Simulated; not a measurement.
The guess for Mg2ZnTeS2 was proposed by analogy with related compounds (Imm2, No. 44). Its size is a guess.

```cif
data_structure
_symmetry_space_group_name_H-M 'Imm2'
_symmetry_Int_Tables_number 44
_cell_length_a 4.0200
_cell_length_b 12.0700
_cell_length_c 5.6900
_cell_angle_alpha 90.000
_cell_angle_beta 90.000
_cell_angle_gamma 90.000
_cell_volume 276.09
loop_
_atom_site_label
_atom_site_type_symbol
_atom_site_symmetry_multiplicity
_atom_site_Wyckoff_symbol
_atom_site_fract_x
_atom_site_fract_y
_atom_site_fract_z
_atom_site_occupancy
Mg1 Mg 4 d 0.00000 0.33300 0.00000 1
Zn1 Zn 2 a 0.00000 0.00000 0.00000 1
Te1 Te 2 b 0.50000 0.00000 0.25000 1
S1 S 4 d 0.00000 0.16700 0.75000 1
```

Theory: DFT PBE, scalar-relativistic, plane waves, PAW. Cutoff 420 eV, Gaussian smearing, Γ-centred meshes. Cell and atoms relax first on a coarse mesh, the cell is then made exact in the group found at 0.06 to 0.08 Å, and last on a converged mesh; the steps can't lower the symmetry of their start. No spin polarisation.

A guess keeps its type if space group and coordination stay and the shape of the cell changes little (axis ratios within about 15 %, angles within 6°); the volume may change.

Problem. Does this structure survive the relaxation?

Solution. It keeps its type. The symmetry stays Imm2 (No. 44). The volume per atom grows by 9.7 %, from 23.0 to 25.2 Å³. The shortest distance goes from 2.46 Å (Mg–S) to 2.38 Å (Zn–S). Counting neighbours within 15 % of an atom's shortest distance, the start has Mg 4, S 4, Te 4, Zn 4 and the end Mg 4, S 4, Te 4, Zn 4.

Formation energies are uncorrected and refer to the elements' standard structures at the same level.

Problem. At what energy does it end?

Solution. −1.049 eV/atom. Whether it is stable depends on the other phases of the system, which aren't compared here.

The last run used an 8×8×8 mesh for its 6-atom cell and Gaussian smearing of 0.02 eV. These runs have no spin–orbit coupling, which can matter for Te. The reference forms of S and Te are held partly by dispersion forces, which this level lacks. A later test with randomly moved atoms came back to the same energy, though modes that don't fit the test's cell weren't probed.

Run times: of two of the runs behind this (PBE cell relaxation; inputs of 6 atoms), the shorter needed 32 s of wall time and the longer 2.5 min, on one thread of Intel Xeon 6975P-C (Granite Rapids). Launch command: `dft run input.yaml --threads 1 --pin off --max-ram 2560MiB --backend cpu --events-out ev --progress --plain --runs-dir out`. The hosts were shared with other jobs. The program was a development build.
